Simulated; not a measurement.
The calculation used an electronic-structure code, DFT PBE, scalar-relativistic, plane waves, PAW. All cells share a 420 eV cutoff and Γ-centred k meshes spaced about 0.3 Å⁻¹ or finer (0.25 for metals, 2π included). No spin polarisation.

These are static total energies at zero pressure.

Compare these two cells of GeB₂C₂, each relaxed at this level.

1.

Space group R-3m:H (No. 166). a = 2.754 Å, b = 2.754 Å, c = 26.299 Å, α = 90.00°, β = 90.00°, γ = 120.00°
```csv
atom,site,symmetry,x,y,z
Ge,3a,-3m,0.0000,0.0000,0.0000
B,6c,3m,0.6667,0.3333,0.7537
C,6c,3m,0.3333,0.6667,0.9142
```

2.

Space group Pmm2 (No. 25). a = 2.765 Å, b = 4.193 Å, c = 4.693 Å, α = 90.00°, β = 90.00°, γ = 90.00°
| atom | site | symmetry | x | y | z |
| --- | --- | --- | --- | --- | --- |
| Ge | 1a | mm2 | 0.0000 | 0.0000 | 0.9701 |
| B | 1d | mm2 | 0.5000 | 0.5000 | 0.8362 |
| B | 1b | mm2 | 0.0000 | 0.5000 | 0.3422 |
| C | 1b | mm2 | 0.0000 | 0.5000 | 0.6759 |
| C | 1d | mm2 | 0.5000 | 0.5000 | 0.1756 |

Task: Which would you expect to be lower, and how large is the difference?

Result: Cell 2 is lower, by 104 meV/atom. Cell 1 has space group R-3m (No. 166), 11.5 Å³/atom and no gap on its mesh; cell 2 has space group Pmm2 (No. 25), 10.9 Å³/atom and no gap. The shortest distance is 1.59 Å (B–C) in cell 1 and 1.57 Å (B–C) in cell 2. Even the lower one lies +0.36 eV/atom against the reference forms of the elements (uncorrected), so neither is stable at this level. In cell 1, Ge has 6 Ge at 2.75 Å, 6 C at 2.76 Å and 6 B at 2.79 Å; B has 3 C at 1.59 Å, 6 B at 2.75 Å and 3 Ge at 2.79 Å; C has 3 B at 1.59 Å, 6 C at 2.75 Å and 3 Ge at 2.76 Å. In cell 2, around Ge lie 2 C at 2.51 Å, 6 B at 2.59–2.73 Å, 4 C at 2.69 Å and 2 Ge at 2.76 Å; B on its first site is surrounded by 3 C at 1.57–1.59 Å and 4 Ge at 2.59 Å; C on its first site has 3 B at 1.57 Å and 2 Ge at 2.51 Å; 2 more sites not described. Both come from trial cells of a structure search, whose lowest cell (R-3m, 11.3 Å³/atom) lies 84 meV/atom below the lower of the two.

Weakly bound directions are ill-defined at this level, which has no dispersion term (R-3m), and this can change margins and order among such cells. The zero gap of R-3m may come from the functional, which often closes small gaps, or the cell may be a true semimetal. Cells relaxed within their symmetry can be saddle points. Some types were kept out of the candidates beforehand, so the set may lack a known form.

Time and hardware: 3 of the runs behind this (PBE cell relaxation; inputs of 5 atoms) took 32 s to 2.1 min of wall time each, on one thread of Intel Xeon Platinum 8259CL (Skylake/Cascade Lake). Launch command: `dft run input.yaml --threads 1 --pin off --max-ram 2560MiB --backend cpu --events-out ev --progress --plain --runs-dir out`. The hosts were shared, and the program was a development build.
